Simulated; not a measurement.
# CdGa2Se4: the cost of one run

Method: DFT PBE, scalar-relativistic, plane waves, PAW.

39 further runs of the same task are left out: 39 set aside as unsound or not needed.

## 1. Starting point

The structure is tetragonal, space group I-4 (No. 82). The conventional cell has a = 5.317 Å, b = 5.317 Å, c = 10.286 Å, α = 90.00°, β = 90.00°, γ = 90.00°. Cd (site symmetry -4) has 4 Se at 2.48 Å as nearest neighbours. Around Ga (site symmetry -4) lie 4 Se at 2.38 Å. Ga (site symmetry -4) has 4 Se at 2.34 Å as nearest neighbours. Se (site symmetry 1) has 2 Ga at 2.34 to 2.38 Å and 1 Cd at 2.48 Å as nearest neighbours.

Structure file:

```cif
data_structure
_symmetry_space_group_name_H-M 'P 1'
_symmetry_Int_Tables_number 1
_cell_length_a 6.3705
_cell_length_b 6.3705
_cell_length_c 6.3705
_cell_angle_alpha 130.673
_cell_angle_beta 130.673
_cell_angle_gamma 72.334
_cell_volume 145.38
loop_
_atom_site_label
_atom_site_type_symbol
_atom_site_fract_x
_atom_site_fract_y
_atom_site_fract_z
_atom_site_occupancy
Cd1 Cd 0.00000 0.00000 0.00000 1
Ga1 Ga 0.75000 0.25000 0.50000 1
Ga2 Ga 0.50000 0.50000 0.00000 1
Se1 Se 0.37380 0.43840 0.52260 1
Se2 Se 0.56160 0.08420 0.93540 1
Se3 Se 0.91580 0.85120 0.47740 1
Se4 Se 0.14880 0.62620 0.06460 1
```

The structure comes from the Crystallography Open Database.

## 6. The grid

The energy is mapped over volume and the cell's shape.

The axes are (1) volume per atom: 9 values from 22.68 to 31.33 Å³; (2) c/a of the conventional cell: 9 values from 1.662 to 2.115.

Nothing else is relaxed (fractional coordinates fixed). Energies count from the relaxed crystal. Points are written as (first, second).

(The set-up runs are not shown.)

## 7. Point (24.85 Å³, 1.662)

Contents of input.yaml:

```yaml
crystal:
  lattice:
    - [-2.9686192778, 2.9686192778, 4.9338452397]
    - [2.9686192778, -2.9686192778, 4.9338452397]
    - [2.9686192778, 2.9686192778, -4.9338452397]
  atoms:
    - { symbol: Cd, position: [0.0, 0.0, 0.0] }
    - { symbol: Ga, position: [0.75, 0.25, 0.5] }
    - { symbol: Ga, position: [0.5, 0.5, 0.0] }
    - { symbol: Se, position: [0.3993751884, 0.4102996677, 0.5341111635] }
    - { symbol: Se, position: [0.5897003323, 0.1238114958, 0.9890755206] }
    - { symbol: Se, position: [0.8761885042, 0.8652640249, 0.4658888365] }
    - { symbol: Se, position: [0.1347359751, 0.6006248116, 0.0109244794] }
basis:
  ecutwfc: 420
kpoints:
  mp_grid: { grid: [4, 4, 4] }
hamiltonian:
  xc: pbe
scf:
  occupations: { method: gaussian, width: 0.05 }
output:
  forces: true
  stress: true
  eigenvalues: true
```

Launch:

```sh
$ dft run input.yaml --threads 2 --pin off --max-ram 4096MiB --backend cpu --events-out ev --progress --plain --runs-dir out
```

What time and memory should one allow on 2 threads of Intel Xeon Platinum 8488C (Sapphire Rapids), shared host?

About 5.1 s, with a peak of 0.56 GiB.
